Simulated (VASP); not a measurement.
# Br2 on the (1 1 0) face of CdTe, part 2 of 3

Does Br2 stick to the (1 1 0) face of CdTe, and does it stay whole? The molecule starts over a hollow site, tilted. The start is a cell from a database of measured crystal structures.

VASP 6.6.1, plane waves and PAW; the level of theory is named at each step.

So far. Step 4 (The free molecule): Energy at zero smearing: -3.00182 eV. Step 5 (Relaxing the adsorbed molecule): The run ended after 35 ionic steps, 1.643 eV below its first step, once the forces on the free atoms met EDIFFG = -0.05.

The database entry behind the starting cell differs from later determinations by our own check (an axis about 1.1 % short against later determinations), so it need not match the best structure at ambient conditions.

### 6. Potential and states with the molecule

A static run like the clean slab's shows how the vacuum level shifts, by charge transfer, by any dipole of the adsorbate and by the slab's own rearrangement.

File INCAR:

```
SYSTEM = Cd3Te3Br
PREC = Normal
ENCUT = 300
EDIFF = 1E-06
NELM = 120
ISMEAR = 0
SIGMA = 0.05
LREAL = Auto
ALGO = Fast
GGA = PE
IVDW = 11
NBANDS = 93
LORBIT = 11
LWAVE = .FALSE.
LCHARG = .TRUE.
NCORE = 4
IDIPOL = 3
LDIPOL = .TRUE.
DIPOL = 0.5 0.5 0.472
LVHAR = .TRUE.
LVACPOTAV = .TRUE.
NEDOS = 1500
```

File POSCAR:

```
Cd3Te3Br
1.0
    9.0651089348      0.0000000000      0.0000000000
    0.0000000000      6.4100000000      0.0000000000
    0.0000000000      0.0000000000     23.9079544674
Cd Te Br
6 6 2
Direct
    0.2500000000      0.5000000000      0.3454917100
    0.7500000000      0.5000000000      0.3454917100
    0.4957993934      0.0707084786      0.4529285892
    0.9880616972      0.0618503503      0.4538929839
    0.7366926521      0.4920529784      0.5209354149
    0.2237331439      0.4841922554      0.5158405320
    0.5000000000      0.2500000000      0.3454917100
    0.0000000000      0.2500000000      0.3454917100
    0.7392965250      0.7931697637      0.4362117461
    0.2432968312      0.8011811441      0.4361830759
    0.9798526893      0.2668897047      0.5571204754
    0.4696662745      0.2686956184      0.5580084304
    0.6771771268      0.9418785356      0.6747565469
    0.5838860417      0.6547742209      0.6151328667
```

File KPOINTS:

```
Automatic mesh
0
Gamma
2 3 1
0 0 0
```

The projector-augmented-wave data sets are Cd, Te and Br (PBE family, release 64).

The run is started by

```bash
$ mpirun -np 4 vasp_std
```

Elapsed: 26 s, on 4 MPI ranks of Intel Xeon 6975P-C (Granite Rapids), shared host; peak memory 0.8 GiB; 99 s of CPU time.

This step gave:

* electronic cycles: 24
* Fermi energy: -2.593 eV
* dipole moment: 0, 0, 0.4218 e·Å
* vacuum levels: 3.226, 1.912 eV
* ionisation potentials of the upper and lower face: 6.043, 4.729 eV
* electron affinities of the upper and lower face: 4.968, 3.654 eV

The density of states has structure finer than the step of the table below, so its rows give means over 1 eV, whole bins alone (the curve runs from -12.0 to 8.36 eV). Peaks (eV: height): total -10.4: 41.8, -8.1: 150, -7.6: 39.7, -0.6: 33.2; Cd s -4.0: 3.60, -3.8: 4.00, 2.8: 3.53, 3.0: 2.78; Cd p 4.4: 1.80, 5.3: 2.99, 6.0: 1.86, 6.2: 1.78; Cd d -8.1: 139; Te s -10.7: 10.3, -10.4: 23.6, -7.6: 3.61.

The density of states by energy, zero at the valence-band top; means over each step; values in states/eV/cell:

```tsv
energy (eV)	total	Cd s	Cd p	Cd d	Te s	Te p	Br p
-11	4.48	0.0983	0.0323	0.361	2.59	0.00492	0.00203
-10	7.50	0.0831	0.0747	0.916	4.23	0.0247	0.00891
-9	0	0	0	0	0	0	0
-8	59.6	0.0647	0.0273	54.4	0.863	0.311	0.0365
-7	0.445	6.1e-4	0.00128	0.361	0.0467	0.00112	1.9e-4
-6	0	0	0	0	0	0	0
-5	2.00	0.0677	0.0122	0.0520	0.0265	0.100	0.931
-4	6.95	1.32	0.0688	0.108	0.116	1.26	0.526
-3	7.43	0.874	0.0954	0.138	0.164	1.08	1.48
-2	8.94	0.299	0.463	0.195	0.0863	2.61	0.562
-1	19.1	0.121	0.757	0.456	0.0665	5.93	2.54
0	1.72	0.00270	0.0724	0.0755	0.00213	0.718	0.0802
1	2.39	0.126	0.0486	0.0185	0.0598	0.228	0.902
2	4.73	0.698	0.285	0.0557	0.147	0.714	0.0740
3	9.44	1.37	0.444	0.153	0.211	1.56	0.118
4	6.57	0.302	0.661	0.0847	0.114	0.430	0.0541
5	13.3	0.230	1.22	0.193	0.165	0.811	0.0530
6	16.4	0.125	1.21	0.217	0.129	0.776	0.0914
7	11.3	0.0592	0.612	0.135	0.0724	0.469	0.0731
```

Zero at the Fermi level. Planar average of the electrostatic potential against height:

```tsv
height (Å)	planar average of the electrostatic potential (eV)
0.0	4.51
0.5	4.51
1.0	4.51
1.5	4.51
2.0	4.51
2.5	4.51
3.0	4.51
3.5	4.51
4.0	4.51
4.5	4.51
5.0	4.50
5.5	4.48
6.0	4.42
6.5	4.18
7.0	3.26
7.5	-0.283
8.0	-5.68
8.5	-5.86
9.0	-0.837
9.5	1.29
10.0	-3.51
10.5	-6.50
11.0	-3.65
11.5	0.00659
12.0	0.629
12.5	-0.839
13.0	-4.60
13.5	-4.25
14.0	-0.283
14.5	1.78
15.0	2.59
15.5	3.37
16.0	2.99
16.5	3.51
17.0	5.17
17.5	5.68
18.0	5.79
18.5	5.81
19.0	5.82
19.5	5.82
20.0	5.82
20.5	5.82
21.0	5.82
21.5	5.82
22.0	5.82
22.5	5.82
23.0	5.46
23.5	4.54
```

Density of states in the PAW spheres, an atom over height of the layer and energy from the Fermi level.

Values in states/eV, 22 rows by 9 columns, each cell a mean:
```
0.00 0.00 0.00 0.00 0.00 0.00 0.00 0.00 0.00
0.01 0.02 0.00 0.00 0.00 0.00 0.01 0.00 0.00
0.05 0.19 0.03 0.03 0.04 0.02 0.13 0.01 0.02
0.86 0.70 0.19 0.20 0.25 0.17 1.20 0.30 0.90
0.52 0.78 0.22 0.23 0.17 0.23 0.76 0.92 2.83
0.42 0.61 0.24 0.27 0.15 0.15 0.94 0.37 1.37
0.43 0.86 0.23 0.22 0.21 0.22 0.71 0.18 0.61
0.20 0.43 0.14 0.12 0.13 0.15 0.28 0.12 0.17
0.13 0.29 0.13 0.12 0.10 0.32 0.22 1.11 0.44
0.21 0.22 0.14 0.15 0.25 0.08 0.16 1.65 0.44
0.23 0.28 0.12 0.11 0.44 0.10 0.19 0.55 0.12
0.33 0.45 0.36 0.47 0.24 0.31 0.21 0.74 0.19
0.27 0.35 0.39 0.32 0.16 0.29 0.19 0.33 0.05
0.00 0.00 0.00 0.00 0.00 0.00 0.00 0.02 0.01
0.00 0.02 0.08 0.01 0.03 0.21 0.14 1.55 0.90
0.00 0.00 0.00 0.00 0.00 0.00 0.00 0.00 0.00
0.00 0.00 0.00 0.00 0.00 0.00 0.00 0.00 0.00
0.00 0.00 0.00 0.00 0.00 0.00 0.00 0.00 0.00
0.00 0.00 0.00 0.00 0.00 0.00 0.00 0.00 0.00
0.00 0.00 0.00 0.00 0.00 0.00 0.00 0.00 0.00
0.01 0.01 0.03 0.07 0.04 0.04 0.01 0.00 0.00
0.99 0.28 2.93 5.21 2.88 2.73 0.33 0.02 0.00
```
Columns: height of the layer (Å) from 8.3 to 16.1 (not evenly spaced); rows upwards: energy from the Fermi level (eV) from -7.9 to 0.5.

Force by atom:

```tsv
atom	x (eV/Å)	y (eV/Å)	z (eV/Å)	size
Cd1	0.005	-0.097	0.701	0.708
Cd2	0.039	-0.148	0.646	0.664
Cd3	0.000	-0.033	0.013	0.035
Cd4	0.011	-0.022	0.004	0.024
Cd5	0.027	0.001	-0.032	0.042
Cd6	-0.010	-0.012	-0.010	0.019
Te7	-0.052	0.162	-0.689	0.710
Te8	-0.066	0.141	-0.560	0.581
Te9	0.000	0.002	0.010	0.010
Te10	-0.016	-0.010	0.005	0.020
Te11	0.004	-0.001	-0.032	0.032
Te12	0.018	-0.011	-0.009	0.023
Br13	0.023	0.026	-0.034	0.049
Br14	0.017	0.002	-0.012	0.021
```

Electrostatic potential energy in the cb plane at fractional x = 0.000, with atoms of Cd and Te within 0.2 Å of it. With pseudopotentials it is smooth inside the atoms' cores, unlike the true potential.

Ten even steps from '0' (-63 eV) to '9' (3 eV), each cell a mean:
```
99999999999999999999999999987777899999999999
99999999999999999999999999998888999999999999
99999999999999999999999999999999999999999999
99999999999999999999999999999999999999999999
99999999999999999999999999999999999999999999
99999999999999999999999999999999999999999999
99999999999999999999999999999999999999999999
99999999999999999999999999999999999999999999
99999999999999999999999999999999999999999999
99999999999999999999987899999999998767899999
99999999999999999998731368999999985202689999
99999999999999999998300028999999972000289999
99999999999999999997100017999889971000189999
99999999999999999998300027887778884000489999
99999999999999999999731368877777888545899999
99999999999999999999988889877667899989999999
99999999999999999999999999877677899999999999
```
Columns run along c (16.0 Å, from fractional 0.01 to 0.68 of the cell; values clipped at the 3rd and 97th percentile), rows up along b (6.4 Å). Atoms in or near the plane, at fractional coordinates: Cd at (0.45, 0.06), Te at (0.35, 0.25), Te at (0.56, 0.27).

Valence density in the cb plane at fractional x = 0.000, with atoms of Cd and Te within 0.2 Å of it. It is the smooth field of the valence electrons, not physical close to the nuclei.

Ten steps, logarithmic in the rise over the least value, from '0' (-0.3 e/Å³) to '9' (7.8 e/Å³), each cell a mean:
```
33333333333333457764333333333333333333333333
33333333333333344443333333333333333333333333
33333333333333333333333333333333333333333333
33333333333333333333333333333333333333333333
33333333333333333333333333333333333333333333
33333333333333333333333333333333333333333333
33333333333333333333333333333333333333333333
33333333333333333333333333333333333333333333
33333333344333333333334443333333333333333333
33333334444443333333344444433333333333333333
33333344444444333333445445433333333333333333
33333345433444333334454335443333333333333333
33333345401454444444454234543333333333333333
33333345433554456654455445443333333333333333
33333344555544578875445554433333333333333333
33333334444444589986444444333333333333333333
33333333333334579985433333333333333333333333
```
Columns run along c (16.0 Å, from fractional 0.20 to 0.87 of the cell), rows up along b (6.4 Å). Atoms in or near the plane, at fractional coordinates: Cd at (0.45, 0.06), Te at (0.35, 0.25), Te at (0.56, 0.27).

The map of layer states is cut here 0.5 eV above the Fermi level, so it leaves out the states above that.

At the end the adsorbate's closest contact with the slab is Br-Cd at 2.84 Å, 1.73 Å to the side of the slab's atom, and its lowest atom lies 1.37 Å above the highest atom of the slab.

The vacuum level lies 6.04 eV above the highest filled level at the upper face; the two faces differ by 1.31 eV, the step that the slab's dipole of 0.422 e·Å makes.

VASP counts the dipole in electrons times Å, so a positive number points the physical dipole along −c.

The program found no field-free point at its default tolerance, but its printed level agrees with the flat part of the planar average.

### 7. Derived quantities

This step: slab, PBE + D3; plane waves and PAW (VASP 6.6.1).

No new run; the numbers come from the runs before.

Numbers from this step:

```
adsorption energy                                        : -0.7425 eV
highest filled level below the vacuum, with the molecule : 6.043 eV
shortest molecule-surface distance                       : 2.842 Å
nearest pair                                             : Br-Cd
change of that level's depth                             : 0.9046 eV
ionisation potential at the upper face                   : 5.139 eV
```

Adsorption energy = -32.371 eV (slab with the molecule) less -28.626 eV (clean slab) less -3.002 eV (free molecule), all at zero smearing; the cell's area is 58.1 Å².

### 8. Other level, slab with the molecule, functional PBE, disp none

This step: PBE; plane waves and PAW (Cd, Te, Br) (VASP 6.6.1).

To see how far the binding hangs on the functional, the three energies are taken again at other levels, on the geometries at hand.

File INCAR:

```
SYSTEM = Cd3Te3Br
PREC = Normal
ENCUT = 300
EDIFF = 1E-05
NELM = 120
ISMEAR = 0
SIGMA = 0.05
LREAL = Auto
ALGO = Fast
GGA = PE
NBANDS = 75
LORBIT = 11
LWAVE = .FALSE.
LCHARG = .FALSE.
NCORE = 4
IDIPOL = 3
LDIPOL = .TRUE.
DIPOL = 0.5 0.5 0.472
ISYM = 0
```

POSCAR is that of step 6.

KPOINTS is that of step 6.

The run is started by

```bash
$ mpirun -np 4 vasp_std
```

Elapsed: 18 s, on 4 MPI ranks; peak memory 0.75 GiB; 68 s of CPU time.

This step gave:

| Quantity | Value |
| --- | --- |
| electronic cycles | 20 |
| free energy (TOTEN) | -30.06 eV |
| Fermi energy | -2.550 eV |
| dipole moment | 0, 0, 0.4211 e·Å |

Force by atom:

```tsv
atom	x (eV/Å)	y (eV/Å)	z (eV/Å)	size
Cd1	0.003	-0.103	0.613	0.622
Cd2	0.037	-0.154	0.551	0.573
Cd3	-0.005	-0.032	0.021	0.039
Cd4	0.029	-0.008	0.022	0.037
Cd5	0.009	-0.034	0.043	0.056
Cd6	-0.023	-0.058	0.052	0.081
Te7	-0.051	0.155	-0.748	0.766
Te8	-0.063	0.134	-0.621	0.638
Te9	-0.001	0.034	-0.034	0.048
Te10	-0.019	0.022	-0.033	0.044
Te11	0.034	0.017	0.017	0.042
Te12	0.019	0.021	0.055	0.062
Br13	0.013	0.023	0.020	0.033
Br14	0.019	-0.016	0.043	0.050
```

Energy at zero smearing: -30.0599 eV, to be combined with the other two runs at this level.

### 9. Other level, clean slab, functional PBE, disp none

This step: PBE; plane waves and PAW (Cd, Te) (VASP 6.6.1).

System of this step: CdTe. The cell holds 12 atoms: 6 Cd and 6 Te. Its edges and angles: a = 9.065 Å, b = 6.410 Å, c = 23.908 Å, α = 90.0°, β = 90.0°, γ = 90.0°. It derives from CdTe. Vacuum lies along c.

File INCAR:

```
SYSTEM = CdTe
PREC = Normal
ENCUT = 300
EDIFF = 1E-05
NELM = 120
ISMEAR = 0
SIGMA = 0.05
LREAL = Auto
ALGO = Fast
GGA = PE
NBANDS = 66
LORBIT = 11
LWAVE = .FALSE.
LCHARG = .FALSE.
NCORE = 4
IDIPOL = 3
LDIPOL = .TRUE.
DIPOL = 0.5 0.5 0.441
```

File POSCAR:

```
CdTe
1.0
    9.0651089348      0.0000000000      0.0000000000
    0.0000000000      6.4100000000      0.0000000000
    0.0000000000      0.0000000000     23.9079544674
Cd Te
6 6
Direct
    0.2500000000      0.5000000000      0.3454917100
    0.7500000000      0.5000000000      0.3454917100
    0.5000000000      0.0619965766      0.4532610273
    0.0000000000      0.0619965766      0.4532610273
    0.7500000000      0.4828051976      0.5145187786
    0.2500000000      0.4828051976      0.5145187786
    0.5000000000      0.2500000000      0.3454917100
    0.0000000000      0.2500000000      0.3454917100
    0.7500000000      0.7987507411      0.4348764551
    0.2500000000      0.7987507411      0.4348764551
    0.0000000000      0.2777301642      0.5550397914
    0.5000000000      0.2777301642      0.5550397914
```

KPOINTS is that of step 8.

The projector-augmented-wave data sets are Cd and Te (PBE family, release 64).

The run is started by

```bash
$ mpirun -np 4 vasp_std
```

Run time: 13 s. Hardware: 4 MPI ranks; peak memory 0.77 GiB.

This step gave:

```yaml
electronic_cycles: 19
electrons: 108
free_energy_toten: -26.60 eV
fermi_energy: -2.570 eV
dipole_moment: 0, 0, 0.1240 e·Å
gap_on_the_k_mesh: 1.140 eV
least_direct_gap_on_the_k_mesh: 1.140 eV
```

Force by atom:

```tsv
atom	x (eV/Å)	y (eV/Å)	z (eV/Å)	size
Cd1	0.000	-0.167	0.516	0.542
Cd2	0.000	-0.167	0.516	0.542
Cd3	0.000	0.021	0.037	0.043
Cd4	0.000	0.021	0.037	0.043
Cd5	0.000	-0.037	0.096	0.103
Cd6	0.000	-0.037	0.096	0.103
Te7	0.000	0.150	-0.683	0.700
Te8	0.000	0.150	-0.683	0.700
Te9	0.000	0.030	-0.047	0.056
Te10	0.000	0.030	-0.047	0.056
Te11	0.000	0.004	0.082	0.083
Te12	0.000	0.004	0.082	0.083
```

Energy at zero smearing: -26.5989 eV, to be combined with the other two runs at this level.

### 10. Other level, free molecule, functional PBE, disp none

This step: PBE; plane waves and PAW (Br) (VASP 6.6.1).

System of this step: Br2. The cell holds 2 atoms: 2 Br. Cell: a = 12.000 Å, b = 13.500 Å, c = 14.000 Å, α = 90.0°, β = 90.0°, γ = 90.0°. Vacuum lies along a, b and c.

File INCAR:

```
SYSTEM = Br
PREC = Normal
ENCUT = 300
EDIFF = 1E-05
NELM = 120
ISMEAR = 0
SIGMA = 0.01
LREAL = Auto
ALGO = Fast
GGA = PE
NBANDS = 13
LORBIT = 11
LWAVE = .FALSE.
LCHARG = .FALSE.
NCORE = 4
ISYM = 0
```

File POSCAR:

```
Br
1.0
   12.0000000000      0.0000000000      0.0000000000
    0.0000000000     13.5000000000      0.0000000000
    0.0000000000      0.0000000000     14.0000000000
Br
2
Direct
    0.5380060378      0.5610214023      0.5474993562
    0.4619939622      0.4389785977      0.4525006438
```

File KPOINTS:

```
Automatic mesh
0
Gamma
1 1 1
0 0 0
```

PAW data sets: Br (PBE family, release 64).

The run is started by

```bash
$ mpirun -np 4 vasp_gam
```

Run time: 3.6 s. Hardware: 4 MPI ranks; peak memory 0.74 GiB; 12 s of CPU time.

This step gave:

- electronic cycles: 18
- electrons: 14
- free energy (TOTEN): -3.001 eV

Energy at zero smearing: -3.0008 eV, to be combined with the other two runs at this level.

### 11. Other level, slab with the molecule, functional PBE, disp D3(BJ)

This step: PBE with D3(BJ); plane waves and PAW (Cd, Te, Br) (VASP 6.6.1).

System of this step: Cd3Te3Br. The cell holds 14 atoms: 6 Cd, 6 Te and 2 Br. Its edges and angles: a = 9.065 Å, b = 6.410 Å, c = 23.908 Å, α = 90.0°, β = 90.0°, γ = 90.0°. It derives from CdTe. Vacuum lies along c.

File INCAR:

```
SYSTEM = Cd3Te3Br
PREC = Normal
ENCUT = 300
EDIFF = 1E-05
NELM = 120
ISMEAR = 0
SIGMA = 0.05
LREAL = Auto
ALGO = Fast
GGA = PE
IVDW = 12
NBANDS = 75
LORBIT = 11
LWAVE = .FALSE.
LCHARG = .FALSE.
NCORE = 4
IDIPOL = 3
LDIPOL = .TRUE.
DIPOL = 0.5 0.5 0.472
ISYM = 0
```

File POSCAR:

```
Cd3Te3Br
1.0
    9.0651089348      0.0000000000      0.0000000000
    0.0000000000      6.4100000000      0.0000000000
    0.0000000000      0.0000000000     23.9079544674
Cd Te Br
6 6 2
Direct
    0.2500000000      0.5000000000      0.3454917100
    0.7500000000      0.5000000000      0.3454917100
    0.4957993934      0.0707084786      0.4529285892
    0.9880616972      0.0618503503      0.4538929839
    0.7366926521      0.4920529784      0.5209354149
    0.2237331439      0.4841922554      0.5158405320
    0.5000000000      0.2500000000      0.3454917100
    0.0000000000      0.2500000000      0.3454917100
    0.7392965250      0.7931697637      0.4362117461
    0.2432968312      0.8011811441      0.4361830759
    0.9798526893      0.2668897047      0.5571204754
    0.4696662745      0.2686956184      0.5580084304
    0.6771771268      0.9418785356      0.6747565469
    0.5838860417      0.6547742209      0.6151328667
```

File KPOINTS:

```
Automatic mesh
0
Gamma
2 3 1
0 0 0
```

Potentials, in the order of the species: Cd, Te and Br (PBE family, release 64).

The run is started by

```bash
$ mpirun -np 4 vasp_std
```

Elapsed: 15 s, on 4 MPI ranks; peak memory 0.78 GiB; 58 s of CPU time.

Energy at zero smearing: -33.1839 eV, to be combined with the other two runs at this level.

### 12. Other level, clean slab, functional PBE, disp D3(BJ)

This step: PBE with D3(BJ); plane waves and PAW (Cd, Te) (VASP 6.6.1).

System of this step: CdTe. The cell holds 12 atoms: 6 Cd and 6 Te. Cell: a = 9.065 Å, b = 6.410 Å, c = 23.908 Å, α = 90.0°, β = 90.0°, γ = 90.0°. It derives from CdTe. Vacuum lies along c.

File INCAR:

```
SYSTEM = CdTe
PREC = Normal
ENCUT = 300
EDIFF = 1E-05
NELM = 120
ISMEAR = 0
SIGMA = 0.05
LREAL = Auto
ALGO = Fast
GGA = PE
IVDW = 12
NBANDS = 66
LORBIT = 11
LWAVE = .FALSE.
LCHARG = .FALSE.
NCORE = 4
IDIPOL = 3
LDIPOL = .TRUE.
DIPOL = 0.5 0.5 0.441
```

File POSCAR:

```
CdTe
1.0
    9.0651089348      0.0000000000      0.0000000000
    0.0000000000      6.4100000000      0.0000000000
    0.0000000000      0.0000000000     23.9079544674
Cd Te
6 6
Direct
    0.2500000000      0.5000000000      0.3454917100
    0.7500000000      0.5000000000      0.3454917100
    0.5000000000      0.0619965766      0.4532610273
    0.0000000000      0.0619965766      0.4532610273
    0.7500000000      0.4828051976      0.5145187786
    0.2500000000      0.4828051976      0.5145187786
    0.5000000000      0.2500000000      0.3454917100
    0.0000000000      0.2500000000      0.3454917100
    0.7500000000      0.7987507411      0.4348764551
    0.2500000000      0.7987507411      0.4348764551
    0.0000000000      0.2777301642      0.5550397914
    0.5000000000      0.2777301642      0.5550397914
```

KPOINTS is that of step 11.

Potentials, in the order of the species: Cd and Te (PBE family, release 64).

The run is started by

```bash
$ mpirun -np 4 vasp_std
```

The job ended after 13 s (4 MPI ranks; peak memory 0.79 GiB; 50 s of CPU time).

Energy at zero smearing: -29.3417 eV, to be combined with the other two runs at this level.

### 13. Other level, free molecule, functional PBE, disp D3(BJ)

This step: PBE with D3(BJ); plane waves and PAW (Br) (VASP 6.6.1).

System of this step: Br2. The cell holds 2 atoms: 2 Br. Its edges and angles: a = 12.000 Å, b = 13.500 Å, c = 14.000 Å, α = 90.0°, β = 90.0°, γ = 90.0°. Vacuum lies along a, b and c.

File INCAR:

```
SYSTEM = Br
PREC = Normal
ENCUT = 300
EDIFF = 1E-05
NELM = 120
ISMEAR = 0
SIGMA = 0.01
LREAL = Auto
ALGO = Fast
GGA = PE
IVDW = 12
NBANDS = 13
LORBIT = 11
LWAVE = .FALSE.
LCHARG = .FALSE.
NCORE = 4
ISYM = 0
```

File POSCAR:

```
Br
1.0
   12.0000000000      0.0000000000      0.0000000000
    0.0000000000     13.5000000000      0.0000000000
    0.0000000000      0.0000000000     14.0000000000
Br
2
Direct
    0.5380060378      0.5610214023      0.5474993562
    0.4619939622      0.4389785977      0.4525006438
```

File KPOINTS:

```
Automatic mesh
0
Gamma
1 1 1
0 0 0
```

PAW data sets: Br (PBE family, release 64).

The run is started by

```bash
$ mpirun -np 4 vasp_gam
```

The job ended after 3.8 s (4 MPI ranks; peak memory 0.77 GiB; 13 s of CPU time).

Energy at zero smearing: -3.0360 eV, to be combined with the other two runs at this level.

### 14. Other level, slab with the molecule, functional RPBE, disp none

This step: RPBE; plane waves and PAW (Cd, Te, Br) (VASP 6.6.1).

System of this step: Cd3Te3Br. The cell holds 14 atoms: 6 Cd, 6 Te and 2 Br. Its edges and angles: a = 9.065 Å, b = 6.410 Å, c = 23.908 Å, α = 90.0°, β = 90.0°, γ = 90.0°. It derives from CdTe. Vacuum lies along c.

File INCAR:

```
SYSTEM = Cd3Te3Br
PREC = Normal
ENCUT = 300
EDIFF = 1E-05
NELM = 120
ISMEAR = 0
SIGMA = 0.05
LREAL = Auto
ALGO = Fast
GGA = RP
NBANDS = 75
LORBIT = 11
LWAVE = .FALSE.
LCHARG = .FALSE.
NCORE = 4
IDIPOL = 3
LDIPOL = .TRUE.
DIPOL = 0.5 0.5 0.472
ISYM = 0
```

File POSCAR:

```
Cd3Te3Br
1.0
    9.0651089348      0.0000000000      0.0000000000
    0.0000000000      6.4100000000      0.0000000000
    0.0000000000      0.0000000000     23.9079544674
Cd Te Br
6 6 2
Direct
    0.2500000000      0.5000000000      0.3454917100
    0.7500000000      0.5000000000      0.3454917100
    0.4957993934      0.0707084786      0.4529285892
    0.9880616972      0.0618503503      0.4538929839
    0.7366926521      0.4920529784      0.5209354149
    0.2237331439      0.4841922554      0.5158405320
    0.5000000000      0.2500000000      0.3454917100
    0.0000000000      0.2500000000      0.3454917100
    0.7392965250      0.7931697637      0.4362117461
    0.2432968312      0.8011811441      0.4361830759
    0.9798526893      0.2668897047      0.5571204754
    0.4696662745      0.2686956184      0.5580084304
    0.6771771268      0.9418785356      0.6747565469
    0.5838860417      0.6547742209      0.6151328667
```

File KPOINTS:

```
Automatic mesh
0
Gamma
2 3 1
0 0 0
```

PAW data sets: Cd, Te and Br (PBE family, release 64).

The run is started by

```bash
$ mpirun -np 4 vasp_std
```

Wall time 15 s (4 MPI ranks); peak memory 0.77 GiB.

The PAW data sets were made with PBE, which is usual practice but a small mismatch for other functionals.

Energy at zero smearing: -26.2843 eV, to be combined with the other two runs at this level.

(Part 2 of 3 ends here.)

[Lines on the potential files, build, host, timing and source positions are cut from VASP's logs without a mark.]

[Logs are printed without paths, hosts, clocks, repeated set-up lines and the standing remarks that a program may print on its own settings, such as how far it seeks lower states.]

[Hosts, paths, dates, database ids (printed as entryN), source tags and the programs' standing remarks are cut or masked in the printed files.]

[Runs that stopped without an error message from VASP are left out.]

[In band tables of VASP the shares of atoms and orbitals are scaled to a sum of 1 inside the atoms' spheres.]
